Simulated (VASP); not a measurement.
Input of a VASP 6.6.1 run:

File INCAR:

```
PREC = Accurate ; ENCUT = 520
EDIFF = 1E-7 ; ISMEAR = -1
SIGMA = 0.1 ; LREAL = False
LASPH = True ; NELM = 60
ALGO = Normal ; ISIF = 2
LWAVE = False ; LCHARG = False
GGA = B5 ; ALDAX = 1.0
AGGAX = 1.0 ; AGGAC = 1.0
ALDAC = 0.0 ; NBANDS = 12
```

Contents of KPOINTS:

```
regular mesh
0
Gamma
  13 13 13
```

File POSCAR:

```
Mn
1.0
    2.3148400082      0.0000000000      0.0000000000
    0.0000000000      2.3148400082      0.0000000000
    0.0000000000      0.0000000000      2.3148400082
Mn
1
Direct
    0.0000000000      0.0000000000      0.0000000000
```

Potentials or basis: VASP PAW PBE potentials, release 64 (Mn_pv).

Launch:

```sh
$ cat potpaw_PBE.64/Mn_pv/POTCAR > POTCAR
$ mpirun -np 1 vasp_std > vasp.out
```

Problem. Estimate the band gap on the k mesh.

Solution. None (metal or under the smearing width).

Problem. Estimate the pressure.

Solution. 0.2 GPa.

Caveat: the PAW data sets were made with another functional, which shifts forces and pressure a little; the run has no spin polarisation. Spin polarisation is off, so any magnetic state and its effect on volume and gap are missing.

Time and hardware: the BLYP single point behind this took 20 s of wall time on one MPI rank of Intel Xeon Platinum 8559C (Emerald Rapids). The host was shared with other jobs.
